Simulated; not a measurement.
## hBN-structured YSb

Level of theory: DFT, PBEsol, scalar-relativistic, no spin polarisation; plane waves to 420 eV with PAW datasets, 8×8×6 k-mesh, Gaussian smearing of 0.05 eV; PAW files: the program's generated set soft_2.

```xyz
4
Lattice="5.2158 0.0000 0.0000 -2.6079 4.5170 0.0000 0.0000 0.0000 6.0415" Properties=species:S:1:pos:R:3 pbc="T T T"
Y     0.0000    3.0113    1.5104
Y     2.6079    1.5057    4.5311
Sb    0.0000    3.0113    4.5311
Sb    2.6079    1.5057    1.5104
```

The start was a prototype's sites filled with these elements. The Crystallography Open Database lists the compound in space group Fm-3m (rock salt), so this is a trial structure.

Cell and atoms are those of this level's equilibrium.

Path: Γ–M–K–Γ–A–L–H–A | L–M | H–K, with Γ = (0.000, 0.000, 0.000), M = (0.500, 0.000, 0.000), K = (0.333, 0.333, 0.000), A = (0.000, 0.000, 0.500), L = (0.500, 0.000, 0.500), H = (0.333, 0.333, 0.500) in reciprocal vectors of the calculation's cell.

Is it a metal or an insulator, and if it has a gap, where are the band edges on this path?

A metal: bands cross the Fermi level.

Bands as a text map, energy in eV from the Fermi level (dashes), each leg drawn with the same width:
```
  4.86 |** * *            * ******        ****      *     *****       *    
  4.57 |***              * ********                                    *   
  4.29 |*  **              * **    ***   *           *  **    **           
  4.00 | **               ***  ***** ****             ***       *       *  
  3.71 |  ***            ***   *      * *             *        * *       * 
  3.43 |   *****************           * **          * *   ********   *****
  3.14 |  *******  *********  ****         **********     ************    *
  2.86 |*********   ** *  *********   ************ *****  **     ** ****** 
  2.57 |**  *    ***** **** ***    ***          ****    **  *      ****    
  2.29 |     *** *********         ******    ***    ******   ****** *  ****
  2.00 |   *************  *       **   ******         *   *********  *  ***
  1.71 |  ***              *   ****      *           *      **  *     **   
  1.43 |***  *           *  ***  *        ***       *     ******     **    
  1.14 | *    *             *   *            *******        *****  **      
  0.86 |**     ****     *   ****                               * ** ****   
  0.57 |  ***      *****  **                                    *      ****
  0.29 | *   *****       *  * *                                  **      * 
  0.00 |--*-------*******-------------------------------------------------*
 -0.29 |   *   *********   *   *                                  *       *
 -0.57 |      *         * *                                     **       * 
 -0.86 |    **           *      *                              *        *  
 -1.14 |   * *          * *                                  ****      *   
 -1.43 |  *   ******** *   **    *          **********     **    ********* 
 -1.71 |***   ******************* *    *******        **  ****    *  *    *
 -2.00 |************** **   ************      ************    *******      
 -2.29 |  ***       ********       *                            *   ***  **
 -2.57 |**  *       ******  *****   **                  **     *       ****
 -2.86 |     *******             ***  *                *      *  **    *   
        Γ      M      K      Γ      A      L      H      AL       MH      K
```

Formal charges Y³⁺, Sb³⁻ balance and leave closed shells on every ion, yet the run finds no gap: the anions' valence bands overlap the cations' empty bands by 0.8 eV on the mesh. A better functional would shrink the overlap, but with one this large it would likely leave a semimetal or metal.

No spin–orbit coupling, a notable omission for heavy elements.

The PBEsol single point behind this (4 atoms in its input) needed 24 s of wall time on 4 threads (processor not recorded). The program was a development build.
